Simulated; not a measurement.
# BeBr2: a single-point run

Aim: a sound single-point run of BeBr2. The structure is shown as the input types it. The cell is built on a prototype (CdI2 type) and needn't be the phase found in nature.

Method: density functional or hybrid calculation with the settings of its input, plane waves (as first typed).

2 further runs of the same task are left out: 1 for a known fault of the program, 1 that didn't finish.

## 1. The starting structure

Symmetry: P-3m1, No. 164, trigonal system. Conventional cell: a = 3.485 Å, b = 3.485 Å, c = 6.100 Å, α = 90.00°, β = 90.00°, γ = 120.00°. Be (site symmetry -3m) has 6 Br at 2.43 Å as nearest neighbours. Around Br (site symmetry 3m) lie 3 Be at 2.43 Å.

Structure file:

```cif
data_structure
_symmetry_space_group_name_H-M 'P-3m1'
_symmetry_Int_Tables_number 164
_cell_length_a 3.4853
_cell_length_b 3.4853
_cell_length_c 6.0997
_cell_angle_alpha 90.000
_cell_angle_beta 90.000
_cell_angle_gamma 120.000
_cell_volume 64.17
loop_
_atom_site_label
_atom_site_type_symbol
_atom_site_symmetry_multiplicity
_atom_site_Wyckoff_symbol
_atom_site_fract_x
_atom_site_fract_y
_atom_site_fract_z
_atom_site_occupancy
Be1 Be 1 a 0.00000 0.00000 0.00000 1
Br1 Br 2 d 0.33333 0.66667 0.22399 1
```

## 2. The calculation

Contents of input.yaml:

```yaml
crystal:
  lattice:
    - [3.4853279169, 0.0, 0.0]
    - [-1.7426639584, 3.0183825166, 0.0]
    - [0.0, 0.0, 6.0996844976]
  atoms:
    - { symbol: Be, position: [0.0, 0.0, 0.0] }
    - { symbol: Br, position: [0.3333333333, 0.6666666667, 0.2239918813] }
    - { symbol: Br, position: [0.6666666667, 0.3333333333, 0.7760081187] }
kpoints:
  mp_grid: { grid: [6, 6, 4] }
hamiltonian:
  xc: r2scan
scf:
  occupations: { method: fixed }
  n_extra_bands: 4
  max_iter: 86
output:
  forces: true
  stress: true
  eigenvalues: true
basis:
  ecutrho_ratio: 1
```

Run with:

```
dft run input.yaml --threads 4 --pin off --max-ram 3686MiB --backend cpu --events-out ev --progress --plain --runs-dir out
```

What happens when this is run?

The program finished normally, with warnings (cutoff below recommended). Its log warns: «basis.ecutrho_ratio = 1 (ecutrho = 500 eV) is below the records' recommended 2000 eV»

In the input, basis.ecutrho_ratio is 1. The grid or cutoff for the density and potential is too coarse for the wavefunction basis: a density holds Fourier components up to twice the waves' wavevector.

Run again and compare: delete basis.ecutrho_ratio (the default then holds).

Of two timed runs behind this (inputs of 3 atoms), the shorter took 2.3 s of wall time and the longer 2.5 s, on 4 threads (processor not recorded). Of these: r2SCAN single point, 2.5 s. The program was a development build.
